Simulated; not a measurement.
**CaO, one cell by several methods**

```
Ca O
1.0
     0.00000    2.62183    2.62183
     2.62183    0.00000    2.62183
     2.62183    2.62183    0.00000
Ca O
1 1
Cartesian
  0.0000 0.0000 0.0000
  1.3109 1.3109 1.3109
```

Atoms are numbered in the order listed.

The structure comes from a relaxation in the same program, started in the zincblende type, and has space group F-43m. Whether it is a known phase or the ground state wasn't checked.

Levels of theory: DFT, r2SCAN, PAW with the program's default frozen-core files, scalar-relativistic; DFT, r2SCAN, all-electron LAPW, scalar-relativistic.

For PAW: a Γ-centred 11×11×11 k mesh, Fermi–Dirac smearing of 0.05 eV, cutoff 500 eV, no spin polarisation; the PAW files were made with PBE, and the program remakes their frozen cores for this functional. LAPW targets a basis error of 0.25 meV/atom. The runs share mesh, smearing and spin set-up. Plane-wave (PAW) pressures include the program's estimate of the Pulay term.

Stress and pressure are positive in compression.

Levels count from the top of the valence band.

```
                      quantity     PAW    LAPW
                pressure (GPa)   -1.41   -1.43
                 band gap (eV)   3.699   3.698
highest filled level at U (eV)  -0.094  -0.094
  lowest empty level at U (eV)   5.430   5.429
highest filled level at X (eV)   0.000   0.000
  lowest empty level at X (eV)   5.329   5.328
highest filled level at L (eV)  -0.335  -0.334
  lowest empty level at L (eV)   6.550   6.550
```

Run times: of two timed runs behind this (inputs of 2 atoms), the shorter needed 8.9 s of wall time and the longer 23 s, on one thread (processor not recorded). Launch command: `dft run input.yaml --threads 1 --pin off --max-ram 2048MiB --backend cpu --events-out ev --progress --plain --runs-dir out`. The program was a development build.
